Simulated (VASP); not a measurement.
YTe, 4 atoms in the cell. The typed cell holds 4 atoms: a = 7.394 Å, b = 4.244 Å, c = 4.239 Å, α = 60.36°, β = 73.24°, γ = 90.30°. The cell was built by a generator and needn't be a form met in nature.

| Property | Result |
| --- | --- |
| Program | VASP 6.6.1 |
| Task | single point |
| Functional | PBE |
| Potentials or basis | VASP PAW PBE potentials, release 64 (Y_sv, Te) |
| Cutoff | 520 eV |
| k mesh | 2 × 4 × 4 |
| Occupations | fermi-dirac, width 0.05 eV |
| Spin | no spin polarisation |
| Dipole correction | no |
| Further INCAR settings | ALGO = Normal; EDIFF = 1e-06; NBANDS = 25 |

Potentials or basis: VASP PAW PBE potentials, release 64 (Y_sv, Te).

The run is started by

```bash
$ cat potpaw_PBE.64/Y_sv/POTCAR potpaw_PBE.64/Te/POTCAR > POTCAR
$ mpirun -np 1 vasp_std > vasp.out
```

Hardware: 1 thread of Intel(R) Xeon(R) Platinum 8488C (Sapphire Rapids), with other jobs on the host.

Question: How long does it take, and how much memory?

Answer: Wall time 66 s on 1 thread of Intel(R) Xeon(R) Platinum 8488C (Sapphire Rapids), on a shared host, peak memory 0.26 GiB. Counts: scf iterations 15, k points 20.
